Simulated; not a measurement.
**HfO2 (CdI2 type): a single-point run**

The task is a single-point run on HfO2 (CdI2 type). The structure is shown as the input types it.

Computed with an electronic-structure code (Kohn-Sham DFT, with the functional, basis and potentials that each input names (as first typed), unless a step's input says otherwise).

## 1. The structure to begin with

Symmetry: P-3m1, No. 164, trigonal system. Conventional cell: a = 3.252 Å, b = 3.252 Å, c = 5.602 Å, α = 90.00°, β = 90.00°, γ = 120.00°. Around Hf (site symmetry -3m) lie 6 O at 2.11 Å. Around O (site symmetry 3m) lie 3 Hf at 2.11 Å.

As a file:

```cif
data_structure
_symmetry_space_group_name_H-M 'P-3m1'
_symmetry_Int_Tables_number 164
_cell_length_a 3.2522
_cell_length_b 3.2522
_cell_length_c 5.6017
_cell_angle_alpha 90.000
_cell_angle_beta 90.000
_cell_angle_gamma 120.000
_cell_volume 51.31
loop_
_atom_site_label
_atom_site_type_symbol
_atom_site_symmetry_multiplicity
_atom_site_Wyckoff_symbol
_atom_site_fract_x
_atom_site_fract_y
_atom_site_fract_z
_atom_site_occupancy
Hf1 Hf 1 a 0.00000 0.00000 0.00000 1
O1 O 2 d 0.33333 0.66667 0.17312 1
```

## 2. Running it

The input, input.yaml:

```yaml
crystal:
  lattice:
    - [3.252211195514, 2.886747970106e-11, 0.0]
    - [-1.626105597782, 2.816497513773, 0.0]
    - [0.0, 0.0, 5.6017024625]
  atoms:
    - { symbol: Hf, position: [0.0, 0.0, 0.0] }
    - { symbol: O, position: [0.3333333333333, 0.6666666666667, 0.1731211689] }
    - { symbol: O, position: [0.6666666666667, 0.3333333333333, 0.8268788311] }
basis:
  ecutwfc: 420
  ecutrho_ratio: 4
kpoints:
  mp_grid: { grid: [12, 12, 6] }
hamiltonian:
  xc: pbe
  hubbard: { sites: [{ species: Hf, l: d, u_eff: 20.0 }] }
scf:
  occupations: { method: gaussian, width: 0.05 }
  max_iter: 75
output:
  forces: true
  stress: true
```

On the command line:

```
dft run input.yaml --threads 2 --pin off --max-ram 2662MiB --backend cpu --events-out ev --progress --plain --runs-dir out
```

What happens when this is run?

The program finished normally. It gives a pressure of 25 GPa, which is large; a structure far from rest gives such values too, whatever the setting.

Look at the input: hamiltonian.hubbard.sites is [{species: Hf, l: d, u_eff: 20.0}]. The Hubbard parameter is far from any physical value.

Run again and compare: delete hamiltonian.hubbard.sites.

Time and hardware: of two timed runs behind this (inputs of 3 atoms), the shorter needed 4.9 s of wall time and the longer 24 s, on 2 threads of Arm Neoverse V2. Of these: PBE single point, 24 s. The hosts were shared, so the times are rough. The program was a development build.
